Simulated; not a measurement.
**BaBr2 (3R-MoS2 type): gap against strain (epitaxial in the xy plane)**

BaBr2 (3R-MoS2 type), relaxed with r2SCAN+rVV10 in a PAW code, then strained (epitaxial in the xy plane; changes of length per length, axes as in the cell below) with the atoms relaxed again within the symmetry that is left. It is trigonal, R3m (No. 160); conventional cell a = 4.633 Å, c = 19.542 Å, 40.36 Å³ an atom. Around Ba lie 6 Br at 3.23–3.24 Å; around Br lie 3 Ba at 3.23 Å; around Br lie 3 Ba at 3.24 Å. Simulation only: spin-unpolarised, and no claim that this is the phase found in nature.

```yaml
crystal:
  lattice:
    - [2.31648, 1.33742, 6.51410]
    - [-2.31648, 1.33742, 6.51410]
    - [0.00000, -2.67484, 6.51410]
  atoms:
    - { symbol: Ba, position: [0.00039, 0.00039, 0.00039] }
    - { symbol: Br, position: [0.42645, 0.42645, 0.42645] }
    - { symbol: Br, position: [0.23982, 0.23982, 0.23982] }
```

Gaps are the least over each mesh (PBE 6×6×6, r2SCAN 6×6×6, HSE06 4×4×4 when unstrained) and the special points, which keep their unstrained names.

```csv
strain (%),free normal strain (%),"gap, PBE (eV)","gap, r2SCAN (eV)","gap, HSE06 (eV)","edges, HSE06"
-2.8,+2.75,3.743,4.103,–,–
-1.5,+1.51,3.705,4.084,4.764,Γ
0.0,0.00,3.611,4.053,4.663,Γ
+0.88,-1.12,3.549,4.014,4.596,Γ
+1.78,-2.22,3.485,3.949,4.527,Γ
```

Between zero and the nearest strains the slope of the HSE06 gap against strain is -0.067 eV per percent for negative and -0.076 for positive strain. With r2SCAN the edges change from Γ → F (indirect) to Γ (direct) between 0.0 and +0.88 %. With PBE the edges change from Γ → F (indirect) to Γ (direct) between -2.8 and -1.5 %.

The runs are scalar-relativistic, without spin-orbit coupling.

Wall times with 3 atoms in the input: PBE single point (5 runs), 2.4 to 5.2 s each; r2SCAN single point (5 runs), 5 to 11 s each; HSE06 single point (4 runs), 57 s to 1.8 min each. They ran on 4 threads of Arm Neoverse V1 or Intel Xeon at 2.7 GHz (where recorded). Launch command of the longest: `dft run input.yaml --threads 4 --pin off --max-ram 4608MiB --backend cpu --events-out ev --progress --plain --runs-dir out`. Each time covers all that its run computed. Some hosts were shared with other jobs. The program was a development build.
